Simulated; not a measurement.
A crystal relaxed with r2SCAN has space group Pm-3m (No. 221) and a = 3.932 Å.

```json
{"atom": "Rb", "site": "1a", "x": "0.0000", "y": "0.0000", "z": "0.0000"}
{"atom": "Xx", "site": "1b", "x": "0.5000", "y": "0.5000", "z": "0.5000"}
```

The r2SCAN gap is indirect, 5.76 eV (M to Γ), below the direct gap of 5.85 eV at Γ. With HSE06 the valence top lies at M and the conduction bottom at Γ, 6.32 eV higher; the smallest vertical gap, at Γ, is 6.42 eV. Meshes: r2SCAN 6×6×6, HSE06 4×4×4. r2SCAN's ε∞ is 2.5 in all directions.

Question: Which element is Xx?
A. Br
B. H
C. Cl
D. F

Answer: C. Xx is Cl: RbCl (CsCl type). Around Rb lie 8 Cl at 3.41 Å; around Cl lie 8 Rb at 3.41 Å.

Values at 0 K without nuclear motion; spin polarisation is off, and the phase may be a hypothetical one.

The meshes of the hybrids are coarse, so their gaps aren't converged to the digits shown.

Time and hardware: 8 timed runs behind this (inputs of 2 atoms) took 0.91 to 32 s of wall time each (median 6.8 s), on 2 threads (processor not recorded). Among them: r2SCAN single point, 2.7 s; HSE06 single point, 23 s. This isn't a like-for-like benchmark. The program was a development build.
